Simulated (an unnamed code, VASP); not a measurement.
Co in VASP and in the unnamed code

The input INCAR:

```
SYSTEM = Co
PREC     = Accurate       ! precision mode
ENCUT    = 600            ! plane-wave cutoff, eV
EDIFF    = 1E-7           ! SCF threshold, eV
ISMEAR   = -1             ! smearing method
SIGMA    = 0.1            ! smearing width, eV
LREAL    = .False.        ! projectors in reciprocal space
LASPH    = .True.         ! aspherical terms in the spheres
NELM     = 100            ! most SCF steps
ALGO     = Normal         ! electronic algorithm
ISIF     = 3              ! what is computed and relaxed
LWAVE    = .False.        ! write WAVECAR
LCHARG   = .False.        ! write CHGCAR
GGA      = CA             ! functional
IBRION   = 2              ! ionic algorithm
NSW      = 80             ! ionic steps
EDIFFG   = -0.01          ! ionic threshold
```

File KPOINTS:

```
regular mesh
0
Gamma
  14 14 14
  0 0 0
```

POSCAR

```
Co
1.0
    2.2868488050      0.0000000000      0.0000000000
    0.0000000000      2.2868488050      0.0000000000
    0.0000000000      0.0000000000      2.2868488050
Co
1
Direct
    0.0000000000      0.0000000000      0.0000000000
```

Input for the unnamed code:

```yaml
crystal:
  lattice:
    - [2.286848805, 0.0, 0.0]
    - [0.0, 2.286848805, 0.0]
    - [0.0, 0.0, 2.286848805]
  atoms:
    - { symbol: Co, position: [0.0, 0.0, 0.0] }
hamiltonian:
  xc: lda
  pseudopotentials:
    kind: paw
    paw:
      Co: "pseudopotentials/Co.paw"
basis:
  ecutwfc: 420
  fft_grid_basis: typed
kpoints:
  mp_grid: { grid: [14, 14, 14], shift: [0, 0, 0] }
magnetization:
  spin_polarized: false
scf:
  occupations: { method: fermi_dirac, width: 0.1 }
relax:
  max_steps: 60
  f_tol: 0.01
  cell: {}
output:
  write_density: true
  write_potential: true
  elf: true
  volumetric_format: npy
```

The cell was built by a generator and needn't be a form met in nature.

Alike in both runs: task relaxation of cell and atoms; functional LDA; k mesh 14 × 14 × 14; occupations fermi-dirac, width 0.1 eV; no spin polarisation.

|  | VASP | unnamed code |
| --- | --- | --- |
| version | VASP 6.6.1 | unnamed code |
| potentials or method | VASP PAW LDA potentials, release 64 (Co) | plane waves (420 eV) with PAW, scalar-relativistic |
| plane-wave cutoff (eV) | 600 | 420 |
| valence electrons in the cell | 9 | 17 |

```tsv
	VASP	unnamed code	unnamed code less VASP
relaxed volume (Å³/atom)	10.96	11.01	+0.057
relaxed cell length with the largest relative difference (Å)	2.221	2.225	+0.0038
energy change over the relaxation (meV/atom)	-55	-50	+5.4
```

The two sets of potentials don't hold the same shells in valence. The unnamed code warned: «pseudo_functional_mismatch».

Caveats: the run has no spin polarisation. Spin polarisation is off, so any magnetic state and its effect on volume and gap are missing.

Cost of the runs:

|  | VASP | unnamed code |
| --- | --- | --- |
| wall time | not given | 5.9 s |
| run on | 1 core | 2 threads |
| processor | Intel Xeon Platinum 8559C (Emerald Rapids) | Arm Neoverse V1 |
| launch command | `mpirun -np 1 vasp_std > vasp.out` | not recorded |

Each time is that of a single run on a shared host, so it is rough. The unnamed code's time covers its whole relaxation, of 8 steps. The unnamed code was a development build. These times show the scale of the cost.
